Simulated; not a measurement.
Method: DFT PBE, scalar-relativistic, plane waves, PAW. Cutoff 420 eV, Γ-centred meshes of about 0.25 Å⁻¹ or finer for metals and 0.3 Å⁻¹ for insulators (2π included), Gaussian smearing. No spin polarisation.

These are static total energies at zero pressure.

Compare these two cells of GaBi2Sb3S, each relaxed at this level.

A.

```
CELL_PARAMETERS angstrom
4.22459 0.00000 0.00000
0.00000 4.56654 5.82067
0.00000 -4.56654 5.82067
ATOMIC_POSITIONS crystal
Ga 0.00000 0.05776 0.05776
Sb 0.00000 0.68681 0.68681
Sb 0.00000 0.23856 0.70707
Sb 0.00000 0.70707 0.23856
Bi 0.50000 0.03022 0.52795
Bi 0.50000 0.52795 0.03022
S 0.00000 0.25165 0.25165
```

B.

```
CELL_PARAMETERS angstrom
6.40419 0.00000 0.00000
-3.20210 5.54619 0.00000
0.00000 0.00000 5.38479
ATOMIC_POSITIONS crystal
Ga 0.00000 0.00000 0.00000
Sb 0.56693 0.00000 0.00000
Sb 0.00000 0.56693 0.00000
Sb 0.43307 0.43307 0.00000
Bi 0.33333 0.66667 0.50000
Bi 0.66667 0.33333 0.50000
S 0.00000 0.00000 0.50000
```

Task: Which is lower in energy, and by how much?

Result: A is lower, by 24 meV/atom. A has space group Amm2 (No. 38), 32.1 Å³/atom and no gap on its mesh; B has space group P-62m (No. 189), 27.3 Å³/atom and no gap. Counting S or Sb atoms around Bi and Ga (for each partner element, those within 1.25 times its shortest distance or 1.15 times the sum of covalent radii, where it is the nearest in units of that sum or under 1.3), A has Ga 3, Bi 6 and B has Ga 5, Bi 6. The lower one is the more open, so pressure narrows the difference. Even the lower one lies +0.12 eV/atom against the reference forms of the elements (uncorrected), so neither is stable at this level. Both come from trial cells of a structure search, whose lowest cell (P4mm, 30.9 Å³/atom) lies 11 meV/atom below the lower of the two.

For metals, differences of a few meV/atom aren't resolved. Spin–orbit coupling, which can matter for Bi and Sb, is left out. Cells relaxed within their symmetry can be saddle points. Some types were kept out of the candidates beforehand, so the set may lack a known form.

Timing: 3 of the runs behind this (PBE cell relaxation; inputs of 7 atoms) needed 5.2 to 7.9 min of wall time each, on one thread of Arm Neoverse V1. Launch command: `dft run input.yaml --threads 1 --pin off --max-ram 2560MiB --backend cpu --events-out ev --progress --plain --runs-dir out`. The hosts were shared, so the times are rough. The program was a development build.
